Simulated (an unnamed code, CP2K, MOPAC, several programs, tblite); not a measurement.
Energy against volume for an ordered 4-atom cell of ScAlN₂ on the wurtzite lattice (P3m1), at fixed shape and fractional coordinates, computed by several methods (PBE and r2SCAN, where shown, with plane waves in the unnamed code); the cell shown is that of r2SCAN. With free coordinates or axes held, a curve is too stiff, and on another method's shape its minimum isn't the method's own volume. The symmetry is P3m1 (No. 156, trigonal); conventional cell a = 3.322 Å, c = 5.167 Å, 12.35 Å³ an atom. Al has 4 N at 1.88–1.98 Å; Sc has 4 N at 2.02–2.16 Å; N has 1 Al at 1.88 Å and 3 Sc at 2.02 Å; N has 3 Al at 1.98 Å and 1 Sc at 2.16 Å. Spin-unpolarised throughout. Whether this structure exists isn't addressed. Energies count from each curve's lowest point; fits are third-order Birch-Murnaghan.

```cif
data_structure
_symmetry_space_group_name_H-M 'P3m1'
_symmetry_Int_Tables_number 156
_cell_length_a 3.3223
_cell_length_b 3.3223
_cell_length_c 5.1666
_cell_angle_alpha 90.000
_cell_angle_beta 90.000
_cell_angle_gamma 120.000
_cell_volume 49.39
loop_
_atom_site_label
_atom_site_type_symbol
_atom_site_symmetry_multiplicity
_atom_site_Wyckoff_symbol
_atom_site_fract_x
_atom_site_fract_y
_atom_site_fract_z
_atom_site_occupancy
Al1 Al 1 b 0.33333 0.66667 0.99899 1
Sc1 Sc 1 c 0.66667 0.33333 0.48570 1
N1 N 1 b 0.33333 0.66667 0.36206 1
N2 N 1 c 0.66667 0.33333 0.90325 1
```

Question: PBE, on the shape of its own relaxed cell, gives

| V (Å³/atom) | E (meV/atom) |
| --- | --- |
| 11.797 | 25.23 |
| 12.173 | 5.99 |
| 12.550 | 0.00 |
| 12.926 | 5.40 |
| 13.303 | 20.63 |

What equilibrium volume and bulk modulus follow?

Answer: V₀ = 12.55 Å³ an atom and B₀ = 161 GPa.

Question: r2SCAN, on the shape of its own relaxed cell, gives
```tsv
V (Å³/atom)	E (meV/atom)
11.606	26.69
11.976	6.35
12.347	0.00
12.717	5.75
13.088	21.96
```
What equilibrium volume and bulk modulus follow?

Answer: V₀ = 12.35 Å³ an atom and B₀ = 174 GPa.

GFN2-xTB (tblite), on the shape of the cell shown, as a cluster of 72 atoms at the zone centre:
```tsv
V (Å³/atom)	E (meV/atom)
10.865	0.00
11.606	13.60
12.347	57.64
13.088	121.34
13.828	199.82
```
This method gives a far smaller gap than DFT, or none.
The lowest point is an end point, so the minimum isn't bracketed.

PM7 (MOPAC), on the shape of the cell shown, as a cluster of 72 atoms at the zone centre:
```csv
V (Å³/atom),E (meV/atom)
10.865,1107.98
11.606,464.21
12.347,181.50
13.088,37.46
13.828,0.00
```
The lowest point is an end point, so the minimum isn't bracketed.

PBE/DZVP (CP2K), on the shape of the cell shown:
```tsv
V (Å³/atom)	E (meV/atom)
10.865	143.68
11.606	39.93
12.347	0.00
13.088	7.88
13.828	51.77
```
V₀ = 12.57 Å³ an atom and B₀ = 160 GPa.

Wall time of the runs, where recorded: PBE single point in the unnamed code (5 runs, 4 atoms), 1.9 to 2 s each on 2 threads; r2SCAN single point in the unnamed code (5 runs, 4 atoms), 4.8 to 5.2 s each on 2 threads. They ran on Arm Neoverse V1. The times give a sense of scale, and aren't a controlled comparison. The hosts were shared, and the unnamed code was a development build.
